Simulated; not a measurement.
## RbAu: stable or not

It was reached by relaxing an invented guess, and it needn't be the stable form of this composition.

Computed with DFT PBE, scalar-relativistic, plane waves, PAW. The final run on the 2-atom cell used 420 eV, a Γ-centred 6×6×6 mesh, 0.02 eV smearing and no spin polarisation.

```cif
data_structure
_symmetry_space_group_name_H-M 'P-6m2'
_symmetry_Int_Tables_number 187
_cell_length_a 4.8529
_cell_length_b 4.8529
_cell_length_c 4.3745
_cell_angle_alpha 90.000
_cell_angle_beta 90.000
_cell_angle_gamma 120.000
_cell_volume 89.22
loop_
_atom_site_label
_atom_site_type_symbol
_atom_site_symmetry_multiplicity
_atom_site_Wyckoff_symbol
_atom_site_fract_x
_atom_site_fract_y
_atom_site_fract_z
_atom_site_occupancy
Rb1 Rb 1 b 0.00000 0.00000 0.50000 1
Au1 Au 1 e 0.66667 0.33333 0.00000 1
```

Formation energies are uncorrected and refer to the elements' standard structures at the same level.

Question: These tests were run: energy against the elements; phonons on a 2×2×2 q mesh. What do they show?

Answer:

```json
{"test": "energy against the elements", "result": "−0.231 eV/atom"}
{"test": "phonons on a 2×2×2 q mesh", "result": "no imaginary mode on the mesh"}
```

It fails none of these tests. Whether a mixture of other phases lies lower isn't tested here.

Spin–orbit coupling, which can matter for Au, is left out. The run for the phonons used a 6×6×6 k mesh.

Wall time of the runs, where recorded: PBE single point (2 atoms), 2.9 s; PBE cell relaxation (2 runs, 2 atoms), 8.4 s to 2.1 min each; PBE phonon run, 4.4 min. They ran on one thread of Intel Xeon Platinum 8375C (Ice Lake). Each time covers all that its run computed. The hosts were shared, and the program was a development build.
